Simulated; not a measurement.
**Pressure against volume in Tl₂S**

The cell was reached from a generator's guess, though it ends in a space group that the part of the Crystallography Open Database at hand lists for this formula.

These are results of an electronic-structure code, DFT PBE, scalar-relativistic, plane waves, PAW, not measurements. Plane waves to 420 eV, a 12×12×6 mesh through Γ for the 3-atom cell and 0.01 eV Gaussian smearing; no spin polarisation.

Space group P-3m1 (No. 164). a = 4.275 Å, b = 4.275 Å, c = 6.365 Å, α = 90.00°, β = 90.00°, γ = 120.00°
```json
{"atom": "Tl", "site": "2d", "symmetry": "3m.", "x": "0.6667", "y": "0.3333", "z": "0.7421"}
{"atom": "S", "site": "1a", "symmetry": "-3m.", "x": "0.0000", "y": "0.0000", "z": "0.0000"}
```

The cell was set to several volumes, with shape and atoms relaxed at each where symmetry leaves them free. Pressure is positive in compression, and energies count from the lowest row.

```tsv
row	V (Å³/atom)	P (GPa)	ΔE (meV/atom)	gap on mesh (eV)
1	29.549	2.20	22.4	0.00
2	30.556	1.41	11.3	0.00
3	31.563	?	?	?
4	32.571	0.36	1.0	0.00
5	33.578	0.04	0.0	0.11
6	34.585	-0.25	0.7	0.25
7	35.593	-0.36	2.5	0.39
8	36.936	-0.41	5.7	0.57
```

**Question.** Find B = −V·ΔP/ΔV from rows 4 and 6 and from rows 1 and 2, and from the two its slope B′ and its value B0 at zero pressure.

**Answer.** Rows 4 and 6 give −(32.571 + 34.585)/2 × (-0.25 − (0.36))/(34.585 − 32.571) = 10.2 GPa at a mean pressure of 0.05 GPa. Rows 1 and 2 give −(29.549 + 30.556)/2 × (1.41 − (2.20))/(30.556 − 29.549) = 23.6 GPa at a mean pressure of 1.81 GPa. So B′ = (23.6 − 10.2)/(1.81 − (0.05)) = 7.61 and B0 = 10.2 − 7.61 × (0.05) = 9.8 GPa. A third-order Birch–Murnaghan fit to all the energies gives B0 = 8.6 GPa and B′ = 11.3.

**Question.** Estimate the pressure and energy of row 3.

**Answer.** From row 5, V0 = 33.578 × (1 + (0.04)/9.8) = 33.715 Å³/atom. Murnaghan's form P = (B0/B′)·[(V0/V)^B′ − 1] gives (9.8/7.61) × [(33.715/31.563)^7.61 − 1] = 0.84 GPa; the computed pressure is 0.84 GPa, so the estimate is off by 0.00 GPa. The work of compression from row 4, with the mean of the two pressures, gives ΔE = 1.0 + (0.84 + 0.36)/2 × (32.571 − 31.563)/160.2 × 1000 = 4.8 meV/atom (1 eV/Å³ = 160.2 GPa); the computed value is 4.7 meV/atom. It has no gap on its mesh.

No dispersion correction is applied, so the spacing and binding between layers, chains or molecules are poorly described. Spin–orbit coupling, which can matter for Tl, is left out. Kohn–Sham gaps at this level usually fall short of measured ones. The missing spin–orbit coupling can work the other way here. Small gaps are read on the mesh alone, and bands can cross between its points. All volumes keep the k mesh of the relaxed cell. A later test with randomly moved atoms came back to the same energy, though modes that don't fit the test's cell weren't probed.

Wall-clock times with 3 atoms in the input, where recorded: PBE cell relaxation (2 runs), 2.7 to 16 s each; PBE fixed-volume relaxation (7 runs), 10 to 21 s each. They ran on one thread of AMD EPYC 9R45 (Zen 5). Launch command: `dft run input.yaml --threads 1 --pin off --max-ram 2560MiB --backend cpu --events-out ev --progress --plain --runs-dir out`. The times give a sense of scale, and aren't a controlled comparison. The hosts were shared, so the times are rough. The program was a development build.
